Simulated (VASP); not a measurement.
# GaN: band gap, by functional and spin-orbit coupling

GaN, F-43m (no. 216), 2 atoms in the cell.

| Functional | Spin-orbit coupling | Gap on the mesh (eV) |
|---|---|---|
| PBE | no | 1.72 |
| TB-mBJ | no | 2.87 |
| Becke-Johnson (c = 1) | no | 2.21 |
| mBJ (alpha 0.488, beta 0.5, e 1) | no | 2.92 |
| mBJ (alpha 0.267, beta 0.656, e 1) | no | 3.07 |
| LMBJ | no | 2.92 |
| TASK | no | 3.36 |
| LAK | no | 2.53 |
| mBJ (c = 1.0) | no | 2.21 |
| mBJ (c = 1.1) | no | 2.38 |
| mBJ (c = 1.2) | no | 2.57 |
| mBJ (c = 1.3) | no | 2.79 |
| mBJ (c = 1.45) | no | 3.18 |
| mBJ (c = 1.6) | no | 3.66 |
| PBE | yes | 1.72 |
| TB-mBJ | yes | 2.87 |
| LMBJ | yes | 2.92 |

Limits: rows 6, 17: the gap is that of the mesh's own k points, which can miss the band edges.

## Input of the first row

INCAR.step1:
```
SYSTEM = GaN
PREC = Accurate
ENCUT = 520
EDIFF = 1E-5
ISMEAR = 0
SIGMA = 0.02
LREAL = .False.
LASPH = .True.
GGA_COMPAT = .False.
ALGO = Normal
NELM = 150
ISIF = 2
LWAVE = .True.
LCHARG = .False.
GGA = PE
NBANDS = 16
KPAR = 2
```

INCAR.step2, as INCAR.step1 but for:
```
- EDIFF = 1E-5
- NELM = 150
- ISIF = 2
- LWAVE = .True.
+ EDIFF = 1E-6
+ NELM = 300
+ ISIF = 0
+ LWAVE = .False.
+ ISTART = 1
+ LMIXTAU = .True.
```

KPOINTS:
```
k-points
0
Gamma
  9 9 9
```

KPOINTS_OPT:
```
path GXWKGLUWLK,UX
10
line-mode
reciprocal
 0.0000000000  0.0000000000  0.0000000000  G
 0.5000000000  0.0000000000  0.5000000000  X

 0.5000000000  0.0000000000  0.5000000000  X
 0.5000000000  0.2500000000  0.7500000000  W

 0.5000000000  0.2500000000  0.7500000000  W
 0.3750000000  0.3750000000  0.7500000000  K

 0.3750000000  0.3750000000  0.7500000000  K
 0.0000000000  0.0000000000  0.0000000000  G

 0.0000000000  0.0000000000  0.0000000000  G
 0.5000000000  0.5000000000  0.5000000000  L

 0.5000000000  0.5000000000  0.5000000000  L
 0.6250000000  0.2500000000  0.6250000000  U

 0.6250000000  0.2500000000  0.6250000000  U
 0.5000000000  0.2500000000  0.7500000000  W

 0.5000000000  0.2500000000  0.7500000000  W
 0.5000000000  0.5000000000  0.5000000000  L

 0.5000000000  0.5000000000  0.5000000000  L
 0.3750000000  0.3750000000  0.7500000000  K

 0.6250000000  0.2500000000  0.6250000000  U
 0.5000000000  0.0000000000  0.5000000000  X
```

POSCAR:
```
GaN
1.0
    0.0000000000      2.2535006075      2.2535006075
    2.2535006075      0.0000000000      2.2535006075
    2.2535006075      2.2535006075      0.0000000000
Ga N
1 1
Direct
    0.0000000000      0.0000000000      0.0000000000
    0.2500000000      0.2500000000      0.2500000000
```

Commands (each step's output is kept before the next begins):
```
cat potpaw_PBE.64/Ga_d/POTCAR potpaw_PBE.64/N/POTCAR > POTCAR
cp INCAR.step1 INCAR
mpirun -np 2 vasp_std > vasp.out
cp INCAR.step2 INCAR
mpirun -np 2 vasp_std > vasp.out
```

Changes of the last row against the first:
```
(step 1)
- NBANDS = 16
- KPAR = 2
+ LSORBIT = True
+ NBANDS = 30
+ MAGMOM = 0 0 0 0 0 0
+ KPAR = 4
(step 2)
- GGA = PE
- NBANDS = 16
- KPAR = 2
+ METAGGA = LMBJ
+ LSORBIT = True
+ NBANDS = 30
+ MAGMOM = 0 0 0 0 0 0
+ KPAR = 4
- mpirun -np 2 vasp_std > vasp.out
+ mpirun -np 4 vasp_ncl > vasp.out
```

VASP 6.6.1 took 18 s on 2 cores (Intel Xeon Platinum 8375C @ 2.90GHz (Ice Lake)), a shared host.
